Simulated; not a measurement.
YSi (CsCl-type structure)

Method: PBE, scalar-relativistic; no spin polarisation; PAW, 420 eV, 10×10×10 k-mesh, Gaussian smearing of 0.05 eV; PAW files: the program's generated set soft_2.

```
CELL_PARAMETERS angstrom
3.54036 0.00000 0.00000
0.00000 3.54036 0.00000
0.00000 0.00000 3.54036
ATOMIC_POSITIONS crystal
Y 0.00000 0.00000 0.00000
Si 0.50000 0.50000 0.50000
```

The structure was built from a prototype; whether the compound forms in it isn't claimed.

The cell above was scaled in volume, its shape and atoms being fixed by the lattice's symmetry. Energies are counted from the cell above.

The cell is relaxed to zero pressure at this level.

```
V (Å³/atom)  ΔE (meV/atom)  P (GPa)
      20.97           16.7      4.5
      21.30            8.7      3.2
      21.74              ?        ?
      22.19            0.0      0.0
      22.63            1.9     -1.4
      23.08            7.6     -2.7
      23.74           22.2     -4.4
      24.41           43.6     -5.9
```

Problem. Fill in the withheld row.

Solution. ΔE (meV/atom): 2.1, P (GPa): 1.5.

Problem. What do the points give for the equilibrium volume, the bulk modulus and its pressure derivative (third-order Birch–Murnaghan)?

Solution. V0 = 22.19 Å³/atom, B0 = 73 GPa, B0′ = 3.4.

B0·V0 = 72.8 GPa × 22.19 Å³ = 10.08 eV/atom sets the scale: near the minimum ΔE ≈ ½ B0 V0 x², with x = V/V0 − 1, and a pressure of 0.7 GPa squeezes the volume by about 1 %. At the ends of the curve: x = −5.5 % predicts 15.4 meV/atom and the run gives 16.7; x = +10.0 % predicts 50.2 meV/atom and the run gives 43.6. The lopsidedness is anharmonic: atoms resist being pushed together more than being pulled apart.

The cell is a metal with an odd number of electrons, and spin polarisation wasn't tried. A displaced or strained copy of the relaxed cell lay 3.2 meV/atom lower, so the structure isn't a true minimum at this level, unless the mesh, which matters in a metal, makes it so.

Run times: 11 of the runs behind this (PBE single point; inputs of 2 atoms) needed 0.83 to 10 s of wall time each (median 1.1 s), on 2 threads of Arm Neoverse V2. Launch command: `dft run input.yaml --threads 2 --pin off --max-ram 2662MiB --backend cpu --events-out ev --progress --plain --runs-dir out`. The hosts were shared, so the times are rough. The program was a development build.
